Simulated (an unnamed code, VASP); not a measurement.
# Al10In7Ga15P32 (random zinc-blende (Al, Ga, In)P solid solution) in two plane-wave programs, part 2 of 2

Aim: how closely do two programs agree when they are given the same cell, functional and k mesh? The structure shown is the start of the unnamed-code relaxation below; VASP solves that cell, so the two are compared at the walk's first step.

VASP 6.6.1 and the unnamed code.

So far. Step 3 (VASP: single point, PBE, start cell, pair 1): The run ends at a pressure of 1.92 GPa, with forces up to 1.1 eV/Å.

### Step 4. Side by side

Known differences besides the potentials themselves: the cutoff is 420 eV in the unnamed code and 400 eV in VASP (PREC = Accurate, projectors in real space). Total energies have different zeros and are not compared.

Forces on 8 of the 64 atoms, those with the largest forces and the largest differences (eV/Å; atoms numbered as in POSCAR):

| atom | unnamed code x, y, z | VASP x, y, z |
| --- | --- | --- |
| Ga2 | -0.010, -0.098, -0.028 | -0.011, -0.098, -0.027 |
| P16 | 0.633, 0.708, -0.611 | 0.632, 0.707, -0.607 |
| P19 | -0.626, -0.635, -0.602 | -0.624, -0.632, -0.601 |
| P21 | 0.689, -0.594, 0.593 | 0.687, -0.589, 0.590 |
| P22 | -0.699, 0.603, 0.644 | -0.695, 0.599, 0.642 |
| P27 | 0.003, -0.006, 0.000 | 0.001, -0.010, 0.002 |
| Al55 | 0.049, 0.010, -0.007 | 0.049, 0.009, -0.009 |
| Al59 | -0.013, 0.051, 0.007 | -0.013, 0.051, 0.007 |

The forces differ by 1.5 meV/Å r.m.s., which is 1.0 % of the r.m.s. force of 0.159 eV/Å (both taken over all components). VASP's last cycles still show a density residual of 5e-03, so its state may not be settled. Moments aren't recorded for both runs of this pair, so they may hold unlike magnetic states.

### Step 5. The unnamed code: relaxation, PBE

The two programs are compared at the cell with which this relaxation starts, whose forces are those of its first step.

The structure compared here is the start of the unnamed-code relaxation; VASP solves that cell, so the two are compared at the walk's first step.

The input, input.yaml:

```yaml
crystal:
  lattice:
    - [11.13, 0.0, 0.0]
    - [0.0, 11.13, 0.0]
    - [0.0, 0.0, 11.13]
  atoms:
    - { symbol: Ga, position: [0.99245, 0.99723, 0.00056] }
    - { symbol: P, position: [0.12256, 0.10984, 0.12574] }
    - { symbol: In, position: [0.99572, 0.24995, 0.25076] }
    - { symbol: P, position: [0.12389, 0.38754, 0.37694] }
    - { symbol: Al, position: [0.24981, 0.9981, 0.25129] }
    - { symbol: P, position: [0.38195, 0.11797, 0.36739] }
    - { symbol: In, position: [0.25173, 0.25013, 0.00258] }
    - { symbol: P, position: [0.38291, 0.38364, 0.1333] }
    - { symbol: Ga, position: [0.99709, 0.99783, 0.50052] }
    - { symbol: P, position: [0.11036, 0.12657, 0.62511] }
    - { symbol: Ga, position: [0.98998, 0.24996, 0.75034] }
    - { symbol: P, position: [0.10965, 0.37465, 0.87511] }
    - { symbol: In, position: [0.25063, 0.99751, 0.7481] }
    - { symbol: P, position: [0.39073, 0.126, 0.87294] }
    - { symbol: In, position: [0.25206, 0.24866, 0.49888] }
    - { symbol: P, position: [0.39, 0.3713, 0.62757] }
    - { symbol: Al, position: [0.99335, 0.50151, 0.99926] }
    - { symbol: P, position: [0.11763, 0.61628, 0.13083] }
    - { symbol: Ga, position: [0.99926, 0.74904, 0.25022] }
    - { symbol: P, position: [0.12435, 0.87512, 0.37482] }
    - { symbol: Ga, position: [0.24994, 0.50164, 0.25303] }
    - { symbol: P, position: [0.36922, 0.61834, 0.38363], spin: 0.6 }
    - { symbol: In, position: [0.24799, 0.74941, 0.00257] }
    - { symbol: P, position: [0.37617, 0.88983, 0.12311], spin: 0.6 }
    - { symbol: Al, position: [0.99691, 0.50274, 0.50022] }
    - { symbol: P, position: [0.1153, 0.63399, 0.6194] }
    - { symbol: Ga, position: [0.99439, 0.75049, 0.75032] }
    - { symbol: P, position: [0.11009, 0.87349, 0.87547] }
    - { symbol: In, position: [0.24927, 0.50202, 0.74819] }
    - { symbol: P, position: [0.38964, 0.62526, 0.87761] }
    - { symbol: Ga, position: [0.24735, 0.75001, 0.49878] }
    - { symbol: P, position: [0.38368, 0.86656, 0.61658] }
    - { symbol: Ga, position: [0.50744, 0.00259, 0.99953] }
    - { symbol: P, position: [0.62808, 0.12719, 0.12468] }
    - { symbol: Ga, position: [0.50434, 0.25045, 0.25029] }
    - { symbol: P, position: [0.62764, 0.37463, 0.3752] }
    - { symbol: Ga, position: [0.75009, 0.00181, 0.24836] }
    - { symbol: P, position: [0.86661, 0.11869, 0.38278] }
    - { symbol: Ga, position: [0.74806, 0.25006, 0.99866] }
    - { symbol: P, position: [0.86666, 0.37935, 0.11698] }
    - { symbol: Al, position: [0.502, 0.00168, 0.49965] }
    - { symbol: P, position: [0.6264, 0.1236, 0.6255] }
    - { symbol: Al, position: [0.50975, 0.24923, 0.75051] }
    - { symbol: P, position: [0.62705, 0.37397, 0.87554] }
    - { symbol: Al, position: [0.74938, 0.00201, 0.75263] }
    - { symbol: P, position: [0.87097, 0.12503, 0.87753] }
    - { symbol: Al, position: [0.74799, 0.24953, 0.50221] }
    - { symbol: P, position: [0.87201, 0.37683, 0.62329] }
    - { symbol: Al, position: [0.5063, 0.49804, 0.00076] }
    - { symbol: P, position: [0.63221, 0.62006, 0.11916], spin: 0.6 }
    - { symbol: Ga, position: [0.49923, 0.74941, 0.2504], spin: 0.6 }
    - { symbol: P, position: [0.62646, 0.88741, 0.37512], spin: 0.6 }
    - { symbol: Ga, position: [0.74962, 0.49799, 0.24749] }
    - { symbol: P, position: [0.87825, 0.61835, 0.368] }
    - { symbol: Ga, position: [0.75155, 0.74956, 0.9982] }
    - { symbol: P, position: [0.87239, 0.87314, 0.12653] }
    - { symbol: Ga, position: [0.5023, 0.49676, 0.50045] }
    - { symbol: P, position: [0.62036, 0.61663, 0.63196] }
    - { symbol: Al, position: [0.50416, 0.74932, 0.75015] }
    - { symbol: P, position: [0.62722, 0.87483, 0.87458] }
    - { symbol: Al, position: [0.7496, 0.49765, 0.75179] }
    - { symbol: P, position: [0.87302, 0.62491, 0.87287] }
    - { symbol: In, position: [0.75115, 0.74941, 0.50265] }
    - { symbol: P, position: [0.8785, 0.88237, 0.63363] }
magnetization:
  spin_polarized: true
kpoints:
  mp_grid: { grid: [1, 1, 1] }
hamiltonian:
  xc: pbe
  pseudopotentials: { kind: paw, paw: { folder: soft_1 } }
scf:
  occupations: { method: fermi_dirac, width: 0.025 }
  lower_state_search: "off"
output:
  forces: true
  eigenvalues: true
relax:
  f_tol: 0.05
  max_steps: 90
```

Run with:

```bash
$ dft run input.yaml --threads 4 --pin off --max-ram 8192MiB --backend cpu --events-out ev --progress --plain --runs-dir out
```

Numbers of over 12 decimals in the logs are rounded to 6 here.

The log of the run:

```text
[...]
Crystal: 64 atoms, lattice volume = 1378.750 Å³
Basis set: ecut = 420 eV, 26961 PW (Γ), exchange–correlation on 150×150×150 points (8 copies of the dense FFT grid, shifted against one another)
Bands: 304, of which v1, the nominal top of the filled ones, is band 238 counted from 1 (237 counted from 0)
Symmetry: 1 space group operations
[...]
k-points: 1
[...]
Starting moments: Σ|m| = 3 μB on 5 of 64 sites
[...]
- { symbol: Ga, position: [0.747350, 0.500169, 0.247941] }
[...]
- { symbol: Ga, position: [0.749408, 0.749783, 1.000352] }
[...]
- { symbol: Ga, position: [0.502783, 0.499126, 0.498247] }
    - { symbol: P, position: [0.620465, 0.616810, 0.632038] }
    - { symbol: Al, position: [0.504121, 0.749372, 0.750149] }
    - { symbol: P, position: [0.627091, 0.874745, 0.874754] }
    - { symbol: Al, position: [0.749434, 0.497577, 0.752020] }
    - { symbol: P, position: [0.871907, 0.625171, 0.873927] }
    - { symbol: In, position: [0.749321, 0.749577, 0.500801] }
    - { symbol: P, position: [0.877584, 0.881924, 0.632870] }
```

Elapsed: 79 s, on 4 threads of Arm Neoverse V2, shared host; peak memory 2.4 GiB.

### Step 6. VASP: single point, PBE, start cell, pair 2

The same cell, functional, mesh and smearing now go to VASP, with its own data sets.

The input, INCAR:

```
SYSTEM = Al10In7Ga15P32
PREC = Accurate
ENCUT = 400
EDIFF = 1E-06
NELM = 200
ISMEAR = -1
SIGMA = 0.025
LREAL = Auto
ALGO = Normal
GGA = PE
NBANDS = 288
ISPIN = 2
MAGMOM = -0 0 0 0 -0 0 0 0 0 0 -0 -0 -0 0 0 -0 -0 -0 -0 -0 -0 -0 -0 0 -0 0 0 -0 -0 -0 -0 -0 0 0 -0 -0 -0 -0 -0 0 0 0 -0 0 0 0 0 0 0 0 0 0 0 0 0 -0 -0 0 0 -0 -0 0 -0 -0
LORBIT = 11
LWAVE = .FALSE.
LCHARG = .FALSE.
ISIF = 2
LASPH = .TRUE.
GGA_COMPAT = .FALSE.
NCORE = 2
```

The input, POSCAR:

```
Al10In7Ga15P32
1.0
   11.1300000000      0.0000000000      0.0000000000
    0.0000000000     11.1300000000      0.0000000000
    0.0000000000      0.0000000000     11.1300000000
Ga P In Al
15 32 7 10
Direct
    0.9924528302      0.9972327044      0.0005570530
    0.9970889488      0.9978256963      0.5005211141
    0.9899820305      0.2499640611      0.7503414196
    0.9992632525      0.7490386343      0.2502156334
    0.2499371069      0.5016442049      0.2530278527
    0.9943935310      0.7504941599      0.7503234501
    0.2473495058      0.7500089847      0.4987780773
    0.5074393531      0.0025876011      0.9995327942
    0.5043396226      0.2504492363      0.2502875112
    0.7500898473      0.0018059299      0.2483557951
    0.7480592992      0.2500628931      0.9986612758
    0.4992273136      0.7494070081      0.2504043127
    0.7496226415      0.4979874214      0.2474932615
    0.7515543576      0.7495597484      0.9982030548
    0.5023000898      0.4967565139      0.5004492363
    0.1225606469      0.1098382749      0.1257412399
    0.1238903863      0.3875381851      0.3769362084
    0.3819496855      0.1179694519      0.3673944295
    0.3829110512      0.3836388140      0.1332973944
    0.1103593890      0.1265678347      0.6251123091
    0.1096495957      0.3746540881      0.8751123091
    0.3907277628      0.1260017969      0.8729380054
    0.3900000000      0.3713027853      0.6275741240
    0.1176280323      0.6162803235      0.1308265948
    0.1243486074      0.8751212938      0.3748158131
    0.3692183288      0.6183378257      0.3836298293
    0.3761725067      0.8898292902      0.1231087152
    0.1153009883      0.6339892183      0.6193980234
    0.1100898473      0.8734860737      0.8754716981
    0.3896406110      0.6252560647      0.8776100629
    0.3836837376      0.8665588500      0.6165768194
    0.6280772686      0.1271877808      0.1246810422
    0.6276370171      0.3746271339      0.3752021563
    0.8666127583      0.1186882300      0.3827762803
    0.8666576819      0.3793530997      0.1169811321
    0.6263971249      0.1236028751      0.6254986523
    0.6270530099      0.3739712489      0.8755435759
    0.8709703504      0.1250314465      0.8775292004
    0.8720125786      0.3768283917      0.6232884097
    0.6322102426      0.6200628931      0.1191644205
    0.6264600180      0.8874123989      0.3751212938
    0.8782479784      0.6183468104      0.3679964061
    0.8723899371      0.8731356694      0.1265318958
    0.6203593890      0.6166307278      0.6319586703
    0.6272237197      0.8748337826      0.8745822102
    0.8730188679      0.6249056604      0.8728661276
    0.8784995508      0.8823719677      0.6336298293
    0.9957232704      0.2499460916      0.2507637017
    0.2517340521      0.2501257862      0.0025786164
    0.2506289308      0.9975112309      0.7481042228
    0.2520575022      0.2486612758      0.4988769093
    0.2479874214      0.7494070081      0.0025696316
    0.2492722372      0.5020215633      0.7481940701
    0.7511500449      0.7494070081      0.5026504942
    0.2498113208      0.9981042228      0.2512938005
    0.9933513028      0.5015094340      0.9992632525
    0.9969092543      0.5027403414      0.5002156334
    0.5020035939      0.0016801438      0.4996495957
    0.5097484277      0.2492273136      0.7505121294
    0.7493800539      0.0020125786      0.7526325247
    0.7479874214      0.2495327942      0.5022102426
    0.5062982929      0.4980413297      0.0007637017
    0.5041599281      0.7493171608      0.7501527403
    0.7495956873      0.4976460018      0.7517879605
```

The input, KPOINTS:

```
Automatic mesh
0
Gamma
1 1 1
0 0 0
```

PAW data sets: Ga_d, P, In_d and Al (PBE family, release 64).

Run with:

```bash
$ mpirun -np 8 vasp_gam
```

The log of the run:

```text
[... set-up lines as in an earlier step ...]
 entering main loop
       N       E                     dE             d eps       ncg     rms          rms(c)
DAV:   1     0.712735941667E+04    0.71274E+04   -0.16368E+05  1192   0.202E+03
DAV:   2     0.159620676228E+04   -0.55312E+04   -0.53345E+04  1192   0.605E+02
DAV:   3    -0.299974211628E+02   -0.16262E+04   -0.15112E+04  1424   0.244E+02
DAV:   4    -0.283810896895E+03   -0.25381E+03   -0.24110E+03  1456   0.923E+01
[...]
DAV:  22    -0.294031404155E+03    0.16600E-04   -0.29486E-05  1560   0.891E-02    0.281E-02
DAV:  23    -0.294031402801E+03    0.13533E-05   -0.11279E-05  1136   0.265E-02    0.144E-02
DAV:  24    -0.294031403300E+03   -0.49875E-06   -0.60056E-06   912   0.654E-03
   1 F= -.29403140E+03 E0= -.29403140E+03  d E =-.292855E-10  mag=     0.0000
```

OUTCAR, selected parts (step 6):

```text
  FREE ENERGIE OF THE ION-ELECTRON SYSTEM (eV)
  ---------------------------------------------------
  free  energy   TOTEN  =      -294.0314033001 eV

  energy  without entropy=     -294.0314033000  energy(sigma->0) =     -294.03140330

 magnetization (x)
# of ion       s       p       d       tot
------------------------------------------
    1        0.000   0.000   0.000   0.000
    2        0.000   0.000  -0.000   0.000
    3        0.000   0.000   0.000   0.000
    4        0.000   0.000  -0.000   0.000
    5       -0.000  -0.000   0.000  -0.000
    6       -0.000   0.000  -0.000  -0.000
    7       -0.000  -0.000   0.000  -0.000
    8        0.000   0.000   0.000   0.000
    9        0.000   0.000   0.000   0.000
   10       -0.000  -0.000   0.000  -0.000
   11        0.000   0.000  -0.000   0.000
   12        0.000   0.000  -0.000   0.000
   13       -0.000  -0.000   0.000  -0.000
[...]
--------------------------------------------------
tot         -0.000  -0.000  -0.000  -0.000

[... 1 part as in an earlier step ...]
```

The run ends at a pressure of 1.88 GPa, with forces up to 1.2 eV/Å.

### Step 7. Differences

Forces on 7 of the 64 atoms, those with the largest forces and the largest differences (eV/Å; atoms numbered as in POSCAR):

| atom | unnamed code x, y, z | VASP x, y, z |
| --- | --- | --- |
| Ga12 | 0.057, 0.221, -0.002 | 0.057, 0.221, -0.002 |
| P26 | 0.627, 0.630, -0.647 | 0.623, 0.628, -0.647 |
| P27 | 0.639, -0.744, 0.650 | 0.634, -0.744, 0.649 |
| P40 | -0.634, 0.637, 0.649 | -0.632, 0.632, 0.646 |
| P41 | -0.660, -0.749, -0.671 | -0.656, -0.746, -0.668 |
| Al55 | 0.012, -0.016, 0.051 | 0.013, -0.017, 0.049 |
| Al62 | -0.048, 0.010, 0.010 | -0.047, 0.010, 0.010 |

The forces differ by 1.5 meV/Å r.m.s., which is 0.9 % of the r.m.s. force of 0.166 eV/Å (both taken over all components). Moments aren't recorded for both runs of this pair, so they may hold unlike magnetic states.

### Step 8. The unnamed code: relaxation, PBE

The two programs are compared at the cell with which this relaxation starts, whose forces are those of its first step.

The structure compared here is the start of the unnamed-code relaxation; VASP solves that cell, so the two are compared at the walk's first step.

Edit input.yaml of step 5 so:

```diff
@@ -23,3 +23,3 @@
     - { symbol: Al, position: [0.99335, 0.50151, 0.99926] }
-    - { symbol: P, position: [0.11763, 0.61628, 0.13083] }
+    - { symbol: P, position: [0.11763, 0.61628, 0.13083], spin: 0.6 }
     - { symbol: Ga, position: [0.99926, 0.74904, 0.25022] }
@@ -27,4 +27,4 @@
     - { symbol: Ga, position: [0.24994, 0.50164, 0.25303] }
-    - { symbol: P, position: [0.36922, 0.61834, 0.38363], spin: 0.6 }
-    - { symbol: In, position: [0.24799, 0.74941, 0.00257] }
+    - { symbol: P, position: [0.36922, 0.61834, 0.38363] }
+    - { symbol: Ga, position: [0.24799, 0.74941, 0.00257], spin: 0.6 }
     - { symbol: P, position: [0.37617, 0.88983, 0.12311], spin: 0.6 }
@@ -33,5 +33,5 @@
     - { symbol: Ga, position: [0.99439, 0.75049, 0.75032] }
-    - { symbol: P, position: [0.11009, 0.87349, 0.87547] }
+    - { symbol: P, position: [0.11009, 0.87349, 0.87547], spin: 0.6 }
     - { symbol: In, position: [0.24927, 0.50202, 0.74819] }
-    - { symbol: P, position: [0.38964, 0.62526, 0.87761] }
+    - { symbol: P, position: [0.38964, 0.62526, 0.87761], spin: 0.6 }
     - { symbol: Ga, position: [0.24735, 0.75001, 0.49878] }
@@ -55,5 +55,5 @@
     - { symbol: Al, position: [0.5063, 0.49804, 0.00076] }
-    - { symbol: P, position: [0.63221, 0.62006, 0.11916], spin: 0.6 }
-    - { symbol: Ga, position: [0.49923, 0.74941, 0.2504], spin: 0.6 }
-    - { symbol: P, position: [0.62646, 0.88741, 0.37512], spin: 0.6 }
+    - { symbol: P, position: [0.63221, 0.62006, 0.11916] }
+    - { symbol: In, position: [0.49923, 0.74941, 0.2504] }
+    - { symbol: P, position: [0.62646, 0.88741, 0.37512] }
     - { symbol: Ga, position: [0.74962, 0.49799, 0.24749] }
```

Run with:

```bash
$ dft run input.yaml --threads 4 --pin off --max-ram 8192MiB --backend cpu --events-out ev --progress --plain --runs-dir out
```

The log of the run:

```text
[...]
Crystal: 64 atoms, lattice volume = 1378.750 Å³
Basis set: ecut = 420 eV, 26961 PW (Γ), exchange–correlation on 150×150×150 points (8 copies of the dense FFT grid, shifted against one another)
Bands: 304, of which v1, the nominal top of the filled ones, is band 238 counted from 1 (237 counted from 0)
Symmetry: 1 space group operations
[...]
k-points: 1
[...]
Starting moments: Σ|m| = 3 μB on 5 of 64 sites
[...]
- { symbol: Ga, position: [0.749760, 0.497996, 0.247332] }
[...]
- { symbol: Ga, position: [0.751642, 0.749610, 0.998196] }
[...]
- { symbol: Ga, position: [0.502375, 0.496867, 0.500779] }
    - { symbol: P, position: [0.619112, 0.617201, 0.633490] }
    - { symbol: Al, position: [0.501648, 0.749861, 0.752226] }
    - { symbol: P, position: [0.627068, 0.874647, 0.874606] }
    - { symbol: Al, position: [0.749400, 0.497693, 0.751940] }
    - { symbol: P, position: [0.873132, 0.624866, 0.872981] }
    - { symbol: In, position: [0.751413, 0.749294, 0.502977] }
    - { symbol: P, position: [0.879961, 0.881707, 0.635209] }
```

Elapsed: 79 s, on 4 threads of Arm Neoverse V2, shared host; peak memory 2.4 GiB.

### Step 9. VASP: single point, PBE, start cell, pair 3

The same cell, functional, mesh and smearing now go to VASP, with its own data sets.

The input, INCAR:

```
SYSTEM = Al10In7Ga15P32
PREC = Accurate
ENCUT = 400
EDIFF = 1E-06
NELM = 200
ISMEAR = -1
SIGMA = 0.025
LREAL = Auto
ALGO = Normal
GGA = PE
NBANDS = 288
ISPIN = 2
MAGMOM = 0 0 -0 -0 -0 0 0 -0 0 -0 -0 0 -0 -0 0 0 -0 -0 0 -0 0 0 0 0 0 0 -0 0 -0 -0 0 -0 -0 -0 -0 -0 0 0 -0 0 0 -0 0 -0 -0 0 -0 -0 -0 0 0 0 0 0 0 0 0 -0 -0 -0 -0 0 0 -0
LORBIT = 11
LWAVE = .FALSE.
LCHARG = .FALSE.
ISIF = 2
LASPH = .TRUE.
GGA_COMPAT = .FALSE.
NCORE = 2
```

Edit POSCAR of step 6 so:

```diff
@@ -13,2 +13,3 @@
     0.2499371069      0.5016442049      0.2530278527
+    0.2479874214      0.7494070081      0.0025696316
     0.9943935310      0.7504941599      0.7503234501
@@ -19,3 +20,2 @@
     0.7480592992      0.2500628931      0.9986612758
-    0.4992273136      0.7494070081      0.2504043127
     0.7496226415      0.4979874214      0.2474932615
@@ -59,4 +59,4 @@
     0.2520575022      0.2486612758      0.4988769093
-    0.2479874214      0.7494070081      0.0025696316
     0.2492722372      0.5020215633      0.7481940701
+    0.4992273136      0.7494070081      0.2504043127
     0.7511500449      0.7494070081      0.5026504942
```

KPOINTS is that of step 6.

Run with:

```bash
$ mpirun -np 8 vasp_gam
```

The log of the run:

```text
[... set-up lines as in an earlier step ...]
 entering main loop
       N       E                     dE             d eps       ncg     rms          rms(c)
DAV:   1     0.709029648740E+04    0.70903E+04   -0.16365E+05  1184   0.202E+03
DAV:   2     0.163834352654E+04   -0.54520E+04   -0.52554E+04  1176   0.604E+02
DAV:   3    -0.353455820420E+02   -0.16737E+04   -0.15580E+04  1464   0.245E+02
DAV:   4    -0.283759638005E+03   -0.24841E+03   -0.23756E+03  1416   0.927E+01
[...]
DAV:  16    -0.294091932630E+03   -0.19131E-04   -0.19729E-04  1720   0.390E-02    0.221E-02
DAV:  17    -0.294091935684E+03   -0.30537E-05   -0.13160E-05  1408   0.168E-02    0.196E-02
DAV:  18    -0.294091936077E+03   -0.39271E-06   -0.32373E-06  1056   0.158E-02
   1 F= -.29409194E+03 E0= -.29409194E+03  d E =-.107293E-10  mag=     0.0000
```

From OUTCAR (step 9):

```text
  FREE ENERGIE OF THE ION-ELECTRON SYSTEM (eV)
  ---------------------------------------------------
  free  energy   TOTEN  =      -294.0919360767 eV

  energy  without entropy=     -294.0919360766  energy(sigma->0) =     -294.09193608

 magnetization (x)
# of ion       s       p       d       tot
------------------------------------------
    1        0.000   0.000   0.000   0.000
    2       -0.000  -0.000   0.000  -0.000
    3       -0.000  -0.000  -0.000  -0.000
    4       -0.000  -0.000   0.000  -0.000
    5        0.000   0.000  -0.000   0.000
    6        0.000   0.000   0.000   0.000
    7        0.000   0.000   0.000   0.000
    8        0.000   0.000  -0.000  -0.000
    9       -0.000   0.000  -0.000  -0.000
   10       -0.000  -0.000  -0.000  -0.000
   11        0.000   0.000   0.000   0.000
   12        0.000   0.000  -0.000   0.000
   13        0.000   0.000   0.000   0.000
[...]
--------------------------------------------------
tot         -0.000   0.000  -0.000  -0.000

[... 1 part as in an earlier step ...]
```

The run ends at a pressure of 1.88 GPa, with forces up to 1.2 eV/Å.

### Step 10. Differences

Forces on 7 of the 64 atoms, those with the largest forces and the largest differences (eV/Å; atoms numbered as in POSCAR):

| atom | unnamed code x, y, z | VASP x, y, z |
| --- | --- | --- |
| Ga6 | -0.002, 0.111, -0.028 | -0.002, 0.111, -0.028 |
| P24 | 0.683, 0.695, -0.641 | 0.681, 0.692, -0.640 |
| P27 | -0.687, -0.768, -0.645 | -0.685, -0.768, -0.640 |
| P29 | 0.761, -0.676, 0.683 | 0.758, -0.673, 0.679 |
| P30 | -0.751, 0.634, 0.630 | -0.749, 0.631, 0.627 |
| In53 | -0.029, -0.025, -0.034 | -0.028, -0.023, -0.034 |
| Al55 | -0.049, -0.015, -0.009 | -0.048, -0.016, -0.011 |

The forces differ by 1.5 meV/Å r.m.s., which is 0.9 % of the r.m.s. force of 0.172 eV/Å (both taken over all components). Moments aren't recorded for both runs of this pair, so they may hold unlike magnetic states.

### Step 11. Outcome

| Quantity | Value |
| --- | --- |
| r.m.s. force difference (single point, PBE, start cell, pair 1) | 1.5 meV/Å |
| r.m.s. force difference (single point, PBE, start cell, pair 2) | 1.5 meV/Å |
| r.m.s. force difference (single point, PBE, start cell, pair 3) | 1.5 meV/Å |

**Reading.** The r.m.s. force difference is 1.5 meV/Å (single point, PBE, start cell, pair 1), within the 12 meV/Å picked in this series as the mark of a large difference. 3 further pairs of this series are not shown here. Such differences can come from data sets, numerical settings and the points named under the comparisons, not from the functional's error against experiment.

[Lines on the potential files, build, host, timing and source positions are cut from VASP's logs without a mark.]

[Logs are printed without paths, hosts, clocks, repeated set-up lines and the standing remarks that a program may print on its own settings, such as how far it seeks lower states.]

[Hosts, paths, dates, database ids (printed as entryN), source tags and the programs' standing remarks are cut or masked in the printed files.]

[VASP runs that did not converge can be left out without a line of their own.]
